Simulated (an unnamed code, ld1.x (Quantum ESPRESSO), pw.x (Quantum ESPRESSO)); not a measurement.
# scandium (Sc): does the ultrasoft potential hold in the solid?

| Property | Result |
| --- | --- |
| Element | scandium (Sc) |
| Generator | ld1.x (Quantum ESPRESSO) 7.5 |
| Type | ultrasoft |
| Functional | PBE |
| Relativity | scalar-relativistic |
| Frozen core | [Ar] |
| Valence charge | 3 |
| Reference configuration | 3d1 4s2 4p0 |
| Partial waves | 4s (bound): rcut 2.95, rcutus 3.35 bohr; 4s channel at 0.15 Ry: rcut 2.95, rcutus 3.35 bohr; 4p (bound, empty): rcut 3.90, rcutus 4.40 bohr; 4p channel at 4.1 Ry: rcut 3.90, rcutus 4.40 bohr; 3d (bound): rcut 1.50, rcutus 1.80 bohr; 3d channel at 2.45 Ry: rcut 1.50, rcutus 1.80 bohr |
| Local potential | all-electron potential smoothed inside 2.30 bohr (lloc = -2) |
| Core correction | a·sin(br)/r model core inside 1.70 bohr |
| Augmentation charge | PSQ, inside the norm-conserving radii |

Atomic tests: cutoffs needed: 25 Ry and 35 Ry (the cutoffs (Ry, on a coarse ladder) from which the occupation-weighted sum of valence levels, in a spherical-Bessel basis at the reference potential, stays within 10 and 1 mRy of its value at 400 Ry); ghost test: no extra level below or beside the all-electron valence levels (s, p, d, f tested) (spherical-Bessel basis up to 400 Ry, 20 bohr box); configuration tests: test run stopped at test 4 of 7 (negative rho).

Crystal test: diamond Sc in pw.x 7.5, no spin, 8³ k-points, Fermi–Dirac smearing 0.01 Ry, cutoffs 45/900 Ry. The reference is all-electron LAPW (unnamed code) with the same functional, mesh and smearing; V0 and B0 come from Birch–Murnaghan fits to the pressures at five volumes. Errors are pseudo minus all-electron; Δ is the rms difference of the E(V) curves that follow from these fits, minima aligned, over ±6 % about the mean V0. Mesh and smearing are coarse, so the numbers serve the comparison and aren't converged zero-temperature values; the lattice is a test structure that the element need not adopt.

All-electron: a0 = 6.658 Å (V0 = 36.90 Å³/atom), B0 = 7.9 GPa.

How far does the potential miss the all-electron equation of state?

mean pressure error (GPa): +0.91. The pressure does not cross zero within the volumes sampled, so no fit is given. The largest radius (4.40 bohr) exceeds half the bond length (2.72 bohr), so the spheres overlap, which is one possible source of error among others. This is a poor potential for the solid. Atomic configuration tests: test run stopped at test 4 of 7 (negative rho).

```tsv
V (Å³/atom)	P all-electron (GPa)	P pseudo (GPa)
35.067	0.42	1.36
35.990	0.20	1.16
36.913	-0.00	0.92
37.836	-0.19	0.69
38.759	-0.37	0.45
```

At the middle volume, how do free energy and pressure move when the wave cutoff is lowered (ecutrho held at 900 Ry)?

| cutoff (Ry) | shift of F (meV/atom) | shift of P (GPa) |
| --- | --- | --- |
| 20 | +221.6 | -3.58 |
| 27 | +26.8 | -0.07 |
| 36 | +14.5 | +0.39 |

Input at the middle volume:

```
&control
  calculation='scf', prefix='x', pseudo_dir='./', outdir='./tmp', tstress=.true., disk_io='low'
/
&system
  ibrav=0, nat=2, ntyp=1, ecutwfc=45, ecutrho=900, nbnd=10,
  occupations='smearing', smearing='fd', degauss=0.01
/
&electrons
  conv_thr=1e-09, mixing_beta=0.4, electron_maxstep=70
/
ATOMIC_SPECIES
Sc 1.0 Sc.UPF
CELL_PARAMETERS angstrom
  0.00000000 3.32960806 3.32960806
  3.32960806 0.00000000 3.32960806
  3.32960806 3.32960806 0.00000000
ATOMIC_POSITIONS crystal
Sc 0.0000 0.0000 0.0000
Sc 0.2500 0.2500 0.2500
K_POINTS automatic
8 8 8 0 0 0
```

```bash
pw.x < Sc.scf.in > Sc.scf.out
```

Lines of the output:

```
Message from routine setup:
     using ibrav=0 with symmetry is DISCOURAGED, use correct ibrav instead
     lattice parameter (alat)  =       8.8983  a.u.
     unit-cell volume          =     498.2025 (a.u.)^3
     number of electrons       =         6.00
     number of Kohn-Sham states=           10
     kinetic-energy cutoff     =      45.0000  Ry
     charge density cutoff     =     900.0000  Ry
     scf convergence threshold =      1.0E-09
     Exchange-correlation= PBE
     number of k points=    29  Fermi-Dirac smearing, width (Ry)=  0.0100
     iteration #  1     ecut=    45.00 Ry     beta= 0.40
     negative rho (up, down):  1.778E-06 0.000E+00
     total energy              =     -14.76594840 Ry
     estimated scf accuracy    <       0.00720544 Ry
     iteration #  2     ecut=    45.00 Ry     beta= 0.40
     negative rho (up, down):  2.086E-04 0.000E+00
     total energy              =     -14.76790756 Ry
     estimated scf accuracy    <       0.00095220 Ry
     iteration #  3     ecut=    45.00 Ry     beta= 0.40
     c_bands:  1 eigenvalues not converged
     negative rho (up, down):  1.478E-03 0.000E+00
     total energy              =     -14.76830860 Ry
     estimated scf accuracy    <       0.00036312 Ry
     iteration #  4     ecut=    45.00 Ry     beta= 0.40
     negative rho (up, down):  1.866E-03 0.000E+00
     total energy              =     -14.76837799 Ry
     estimated scf accuracy    <       0.00005019 Ry
     iteration #  5     ecut=    45.00 Ry     beta= 0.40
     c_bands:  1 eigenvalues not converged
     negative rho (up, down):  1.799E-03 0.000E+00
     total energy              =     -14.76842102 Ry
     estimated scf accuracy    <       0.00001954 Ry
     iteration #  6     ecut=    45.00 Ry     beta= 0.40
     negative rho (up, down):  2.081E-03 0.000E+00
     total energy              =     -14.76842223 Ry
     estimated scf accuracy    <       0.00002974 Ry
     iteration #  7     ecut=    45.00 Ry     beta= 0.40
     negative rho (up, down):  2.123E-03 0.000E+00
     total energy              =     -14.76843477 Ry
     estimated scf accuracy    <       0.00000218 Ry
     iteration #  8     ecut=    45.00 Ry     beta= 0.40
     negative rho (up, down):  2.097E-03 0.000E+00
     total energy              =     -14.76843304 Ry
     estimated scf accuracy    <       0.00000175 Ry
     [... 5 iterations left out ...]
     iteration # 14     ecut=    45.00 Ry     beta= 0.40
     negative rho (up, down):  2.272E-03 0.000E+00
     total energy              =     -14.76844860 Ry
     estimated scf accuracy    <          5.7E-09 Ry
     iteration # 15     ecut=    45.00 Ry     beta= 0.40
     negative rho (up, down):  2.276E-03 0.000E+00
     total energy              =     -14.76844858 Ry
     estimated scf accuracy    <          2.7E-09 Ry
     iteration # 16     ecut=    45.00 Ry     beta= 0.40
     negative rho (up, down):  2.276E-03 0.000E+00
     total energy              =     -14.76844859 Ry
     estimated scf accuracy    <          6.3E-09 Ry
     iteration # 17     ecut=    45.00 Ry     beta= 0.40
     negative rho (up, down):  2.276E-03 0.000E+00
     total energy              =     -14.76844858 Ry
     estimated scf accuracy    <          7.4E-09 Ry
     iteration # 18     ecut=    45.00 Ry     beta= 0.40
     negative rho (up, down):  2.276E-03 0.000E+00
     total energy              =     -14.76844858 Ry
     estimated scf accuracy    <          8.3E-09 Ry
     iteration # 19     ecut=    45.00 Ry     beta= 0.40
     negative rho (up, down):  2.267E-03 0.000E+00
     total energy              =     -14.76844856 Ry
     estimated scf accuracy    <          8.4E-09 Ry
     iteration # 20     ecut=    45.00 Ry     beta= 0.40
     negative rho (up, down):  2.266E-03 0.000E+00
     total energy              =     -14.76844861 Ry
     estimated scf accuracy    <          1.5E-09 Ry
     iteration # 21     ecut=    45.00 Ry     beta= 0.40
     negative rho (up, down):  2.267E-03 0.000E+00
     the Fermi energy is     2.4161 ev
!    total energy              =     -14.76844862 Ry
     estimated scf accuracy    <          4.3E-10 Ry
     smearing contrib. (-TS)   =      -0.02745045 Ry
     The total energy is F=E-TS. E is the sum of the following terms:
     one-electron contribution =       4.29421725 Ry
     hartree contribution      =       0.43761868 Ry
     xc contribution           =     -11.76768190 Ry
     ewald contribution        =      -7.70515220 Ry
     convergence has been achieved in  21 iterations
     negative rho (up, down):  2.267E-03 0.000E+00
          total   stress  (Ry/bohr**3)                   (kbar)     P=        9.23
```

The run at the middle volume (29 k-points, 21 iterations) took about 86 s on one core of a shared host (Intel(R) Xeon(R) Platinum 8488C, 96 threads, 744 GiB, load 26).
